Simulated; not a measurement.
This is a single-point calculation with a plane-wave code on a MoTe2 bilayer, stacking AB; the level of theory is PBE0. The geometry is the r2SCAN+rVV10 minimum.

input.yaml:
```yaml
crystal:
  lattice:
    - [3.5422004943, 0.0, 0.0]
    - [-1.7711002472, 3.0676356134, 0.0]
    - [0.0, 0.0, 45.5343651168]
  atoms:
    - { symbol: Mo, position: [0.3333333333, 0.6666666667, 0.2291687158] }
    - { symbol: Te, position: [0.6666666667, 0.3333333333, 0.26855716] }
    - { symbol: Te, position: [0.6666666667, 0.3333333333, 0.1897783289] }
    - { symbol: Mo, position: [0.6666666667, 0.3333333333, 0.3857739476] }
    - { symbol: Te, position: [0.0, 0.0, 0.4251340038] }
    - { symbol: Te, position: [0.0, 0.0, 0.3463483843] }
  periodic: [true, true, false]
kpoints:
  mp_grid: { grid: [6, 6, 1] }
  band_path:
    path: [[0.0, 0.0, 0.0], [0.5, 0.0, 0.0], [0.3333333333, 0.3333333333, 0.0]]
    npoints: 1
hamiltonian:
  xc: pbe0
scf:
  occupations: { method: fixed }
  n_extra_bands: 5
output:
  forces: true
  stress: true
  eigenvalues: true
```

Run as `dft run input.yaml --threads 4 --pin off --max-ram 5529MiB --backend cpu --events-out ev --progress --plain --runs-dir out`. Wall time 8.1 min on 4 threads of Arm Neoverse V2, on a shared host, load about 0.5 per core; peak host memory 4.5 GiB.

Main lines of the log:
```
scf.n_extra_bands = 5 over 46 filled bands (N_el = 92.0): the run solves 51 bands
Functional definition: PBE0
Crystal: 6 atoms, lattice volume = 494.785 Å³
Basis set: ecut = 420 eV, 9615 PW (Γ)
Symmetry: 6 space group operations
Space group: P3m1 (ITA 156)
k-points: 7 of 36 (time reversal used)
preconditioner: auto → none  [insulator: Δε(μ)=2.111 eV  ℏωp=10.0 eV]
hybrid outer 1: dexx = +3.748e-2 eV, tail = 2.85e-4 eV
hybrid outer 2: dexx = +7.401e-6 eV, tail = 7.11e-8 eV, Δε = 2.27e-3 eV, ΔF = 5.23e-3 eV/Å
Free energy (F): -37850.918240 eV
Fermi energy:    -5.521357 eV
--- Forces (eV/Å), atoms counted from 1 ---
  atom   1  Mo      0.00000      0.00000    -0.01221
  atom   2  Te      0.00000      0.00000    -0.31256
  atom   3  Te      0.00000      0.00000      0.24599
  atom   4  Mo      0.00000      0.00000      0.00855
  atom   5  Te      0.00000      0.00000    -0.24462
  atom   6  Te      0.00000      0.00000      0.31486
--- 2D stress c σ (N/m, compression-positive) ---
       -2.739224       0.000000       0.000000
        0.000000      -2.739224       0.000000
        0.000000       0.000000       0.000000
  P = ½ c Tr σ = -2.7392 N/m
```

The file bands.tsv (bands near the Fermi energy, numbered from 0, rounded):
```tsv
# k_distance	band_41	band_42	band_43	band_44	band_45	band_46	band_47	band_48	band_49
# fermi_ev = -5.521357
# [0, 0, 0] at k_distance = 0.000000
# [0.5, 0, 0] at k_distance = 1.024109
# [0.3333333333, 0.3333333333, 0] at k_distance = 1.615378
# levels_relative_to = fermi_ev
0.000	-1.122	-1.070	-1.070	-0.741	-0.037	4.272	4.272	4.377	4.377
1.024	-1.830	-1.005	-0.896	-0.547	-0.421	2.489	2.548	2.906	3.026
1.615	-3.264	-2.160	-2.071	-0.066	0.000	2.099	2.142	3.007	3.047
```
In order the rows are Γ, M, K.

The PBE0 gap is direct at K: 2.10 eV. With the atoms held, the mean in-plane stress is -2.7 N/m (compression positive). (The program warns that its thresholds are loose for a hybrid's stress.) The largest force is 0.31 eV/Å.

All values are calculated for a non-magnetic cell, which may be hypothetical.

No spin-orbit coupling is included; it can move band edges with weight on the heavy atoms by tenths of an eV.

The meshes of the hybrids are coarse, so their gaps aren't converged to the digits shown.
